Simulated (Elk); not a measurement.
# Band table of a virtual crystal with nuclear charges 72.96

```
cell (Å)
  -1.6933 1.6933 1.6933
  1.6933 -1.6933 1.6933
  1.6933 1.6933 -1.6933
atom  nuclear charge  fractional position
  1  72.96  0.0000 0.0000 0.0000
```

This is a prototype cell at a chosen volume, and whether it is the ground state is a separate question.

All numbers are LDA results (scalar-relativistic) from Elk 11.2.3 (with local patches), with a Γ-centred 16×16×16 k mesh, Fermi–Dirac smearing of 0.082 eV, R·Kmax = 7.5, lmax = 8, sphere radii Z=72.96 2.60 bohr, no spin polarisation. Methods: all-electron APW+lo with Dirac cores.

Fractional nuclear charges stand for the mean of neighbouring elements (virtual-crystal approximation).

Spin–orbit coupling is left out of the bands (the Dirac cores keep it), which matters for the heavy atoms. Elk's basis wasn't converged run by run.

Path points, in fractions of the reciprocal vectors: Γ (0.000, 0.000, 0.000), H (0.500, -0.500, 0.500), N (0.000, 0.000, 0.500), P (0.250, 0.250, 0.250). The distance column jumps between branches of the path. Levels in eV from the Fermi level; bands 5 to 17, counted from the lowest band of the run. The gap is zero.

```
# k(1/Å) point b5 b6 b7 b8 b9 b10 b11 b12 b13 b14 b15 b16 b17
0.000 Γ -18.81 -18.81 -18.81 -18.77 -18.77 -18.77 -18.73 -7.58 0.70 0.70 0.70 3.73 3.73
0.186 - -18.81 -18.81 -18.81 -18.77 -18.77 -18.77 -18.73 -7.38 0.67 0.67 0.80 3.40 3.85
0.371 - -18.80 -18.80 -18.80 -18.78 -18.77 -18.77 -18.74 -6.78 0.64 0.64 1.09 2.56 4.16
0.557 - -18.80 -18.80 -18.80 -18.79 -18.78 -18.78 -18.75 -5.87 0.65 0.65 1.47 1.56 4.53
0.742 - -18.79 -18.79 -18.79 -18.79 -18.78 -18.78 -18.76 -4.75 0.33 0.81 0.81 2.20 4.74
0.928 - -18.80 -18.79 -18.79 -18.79 -18.78 -18.78 -18.78 -3.61 -0.73 1.19 1.19 2.97 4.57
1.113 - -18.80 -18.79 -18.79 -18.79 -18.78 -18.77 -18.77 -2.78 -1.65 1.83 1.83 3.84 4.36
1.299 - -18.80 -18.80 -18.79 -18.79 -18.77 -18.76 -18.76 -2.58 -2.39 2.72 2.72 4.73 4.78
1.484 - -18.81 -18.80 -18.79 -18.79 -18.76 -18.76 -18.76 -2.93 -2.87 3.89 3.89 5.57 5.93
1.670 - -18.81 -18.80 -18.80 -18.80 -18.76 -18.75 -18.75 -3.27 -3.23 5.28 5.28 6.14 7.32
1.855 H -18.81 -18.80 -18.80 -18.80 -18.75 -18.75 -18.75 -3.38 -3.38 6.36 6.36 6.36 8.05
2.043 - -18.81 -18.80 -18.80 -18.80 -18.76 -18.75 -18.75 -3.26 -3.23 5.08 5.10 6.40 8.03
2.230 - -18.81 -18.80 -18.80 -18.79 -18.76 -18.76 -18.75 -2.94 -2.81 3.30 3.35 6.51 7.92
2.418 - -18.80 -18.80 -18.80 -18.79 -18.77 -18.76 -18.76 -2.65 -2.12 1.77 1.93 6.68 7.62
2.605 - -18.80 -18.80 -18.80 -18.77 -18.77 -18.77 -18.76 -2.79 -1.21 0.45 1.56 6.86 7.01
2.792 - -18.81 -18.80 -18.80 -18.77 -18.77 -18.77 -18.76 -3.35 -0.54 -0.16 2.17 6.08 7.04
2.980 - -18.81 -18.80 -18.80 -18.77 -18.77 -18.76 -18.76 -3.86 -1.15 0.88 3.10 5.07 7.17
3.167 N -18.81 -18.81 -18.80 -18.77 -18.77 -18.76 -18.76 -4.05 -1.36 1.42 3.56 4.52 7.21
3.355 - -18.81 -18.80 -18.80 -18.78 -18.77 -18.77 -18.75 -4.09 -1.28 0.93 3.65 4.44 6.59
3.542 - -18.80 -18.80 -18.79 -18.78 -18.77 -18.77 -18.75 -4.33 -1.04 0.16 3.57 4.21 5.22
3.729 - -18.80 -18.80 -18.79 -18.79 -18.78 -18.78 -18.75 -4.98 -0.67 -0.12 3.31 3.76 3.99
3.917 - -18.80 -18.80 -18.79 -18.78 -18.78 -18.78 -18.74 -5.91 -0.22 0.13 2.49 3.11 3.85
4.104 - -18.81 -18.80 -18.80 -18.78 -18.77 -18.77 -18.74 -6.78 0.23 0.49 1.51 3.18 3.76
4.292 - -18.81 -18.81 -18.81 -18.77 -18.77 -18.77 -18.73 -7.37 0.57 0.66 0.90 3.53 3.73
4.479 Γ -18.81 -18.81 -18.81 -18.77 -18.77 -18.77 -18.73 -7.58 0.70 0.70 0.70 3.73 3.73
4.668 - -18.81 -18.81 -18.81 -18.77 -18.77 -18.77 -18.73 -7.37 0.60 0.60 0.94 3.63 3.63
4.857 - -18.81 -18.80 -18.80 -18.78 -18.77 -18.77 -18.74 -6.77 0.27 0.27 1.68 3.49 3.49
5.046 - -18.80 -18.79 -18.79 -18.79 -18.77 -18.77 -18.74 -5.85 -0.23 -0.23 2.88 3.53 3.53
5.235 - -18.80 -18.80 -18.79 -18.79 -18.78 -18.78 -18.75 -4.73 -0.76 -0.76 3.73 3.73 4.50
5.424 - -18.80 -18.79 -18.79 -18.79 -18.77 -18.77 -18.76 -3.51 -1.15 -1.15 4.03 4.03 6.41
5.613 - -18.81 -18.79 -18.79 -18.79 -18.77 -18.77 -18.76 -2.31 -1.35 -1.35 4.32 4.32 8.40
5.802 - -18.80 -18.79 -18.79 -18.78 -18.77 -18.77 -18.77 -1.36 -1.36 -1.36 4.54 4.54 7.58
5.991 - -18.79 -18.79 -18.79 -18.78 -18.77 -18.77 -18.77 -1.23 -1.23 -1.01 4.69 4.69 6.37
6.086 P -18.79 -18.79 -18.79 -18.78 -18.77 -18.77 -18.77 -1.13 -1.13 -1.13 4.71 4.71 6.23
6.180 - -18.79 -18.79 -18.79 -18.78 -18.77 -18.77 -18.77 -1.39 -1.03 -1.03 4.68 4.68 6.34
6.369 - -18.80 -18.80 -18.79 -18.78 -18.78 -18.77 -18.76 -1.98 -0.87 -0.87 4.52 4.52 6.93
6.558 - -18.80 -18.80 -18.80 -18.77 -18.77 -18.77 -18.76 -2.26 -0.87 -0.87 4.27 4.27 7.61
6.748 - -18.80 -18.80 -18.80 -18.77 -18.77 -18.77 -18.76 -1.99 -1.14 -1.14 4.10 4.10 8.20
6.937 - -18.80 -18.80 -18.80 -18.78 -18.77 -18.77 -18.76 -1.66 -1.66 -1.09 4.18 4.18 8.70
7.126 - -18.80 -18.80 -18.80 -18.79 -18.77 -18.77 -18.75 -2.29 -2.29 0.41 4.55 4.55 9.09
7.315 - -18.81 -18.80 -18.80 -18.80 -18.76 -18.76 -18.75 -2.86 -2.86 2.41 5.16 5.16 9.27
7.504 - -18.81 -18.80 -18.80 -18.80 -18.75 -18.75 -18.75 -3.24 -3.24 4.69 5.89 5.89 8.61
7.693 H -18.81 -18.80 -18.80 -18.80 -18.75 -18.75 -18.75 -3.38 -3.38 6.36 6.36 6.36 8.05
9.299 P -18.79 -18.79 -18.79 -18.78 -18.77 -18.77 -18.77 -1.13 -1.13 -1.13 4.71 4.71 6.23
9.392 - -18.79 -18.79 -18.79 -18.78 -18.77 -18.77 -18.77 -1.28 -1.23 -0.94 4.65 4.70 6.35
9.578 - -18.80 -18.80 -18.79 -18.78 -18.77 -18.77 -18.77 -1.93 -1.46 -0.42 4.41 4.65 7.19
9.763 - -18.81 -18.80 -18.80 -18.78 -18.77 -18.76 -18.76 -2.84 -1.48 0.22 4.05 4.60 8.47
9.949 - -18.81 -18.81 -18.80 -18.77 -18.77 -18.76 -18.76 -3.59 -1.43 0.89 3.75 4.55 8.01
10.134 - -18.81 -18.81 -18.80 -18.77 -18.77 -18.76 -18.75 -4.00 -1.37 1.35 3.58 4.53 7.32
10.227 N -18.81 -18.81 -18.80 -18.77 -18.77 -18.76 -18.76 -4.05 -1.36 1.42 3.56 4.52 7.21
```

Time and hardware: the Elk run behind this needed 23 s of wall time on one thread of Arm Neoverse V2. Launch command: `OMP_NUM_THREADS=1 elk`. The host was shared with other jobs, which can slow a run.
